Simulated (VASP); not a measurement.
Runs of VASP 6.6.1 on TePd. All rows change the cell; the cell of one of them follows. Symmetry: Imm2, No. 44, orthorhombic system. Conventional cell: a = 4.279 Å, b = 4.279 Å, c = 6.051 Å, α = 90.00°, β = 90.00°, γ = 90.00°. Pd (site symmetry mm2) is surrounded by 4 Te at 2.60 to 2.64 Å. Around Te (site symmetry mm2) lie 4 Pd at 2.60 to 2.64 Å. The cell comes from a database or a generator and needn't be the stable form of this composition.

```csv
task,cell,further INCAR settings,gap on the mesh (eV),pressure (GPa),largest force (eV/Å)
electric field gradients,"atom 1 (Pd) moved by [0.03, 0.0, 0.0] A, crystal datasets",ALGO = Fast; EDIFF = 1e-08; NBANDS = 15,none,-0.1,0.19
electric field gradients,"z stretched by -1 % at fixed volume, crystal datasets",ALGO = Fast; EDIFF = 1e-08; NBANDS = 15,none,-0.2,-
electric field gradients,"equal xy, yz and zx shear strains of -1.5 %, PAW files",ALGO = Fast; EDIFF = 1e-08; NBANDS = 15,none,-0.1,(a)
single point,z stretched by -1 % at fixed volume,ALGO = Fast; EDIFF = 1e-06; NBANDS = 15,none,-0.2,-
```

Alike in all rows: level PBE; potentials or basis VASP PAW PBE potentials, release 64 (Pd, Te); no spin polarisation; k mesh 11 × 11 × 11; cutoff (eV) 520; smearing fermi-dirac 0.08 eV.

Fill in the values left out.

(a) 0.24.

A k mesh can miss the band edges, and the runs leave out spin-orbit coupling on Pd, Te.

A gap of «none» marks a metal or a gap under the smearing width.

Cost: 4 timed runs behind this (inputs of 2 atoms) needed 35 to 68 s of wall time each, on one MPI rank of Intel Xeon Platinum 8559C (Emerald Rapids). Among them: PBE single point, 35 s. Launch command: `mpirun -np 1 vasp_std > vasp.out`. The hosts were shared with other jobs.
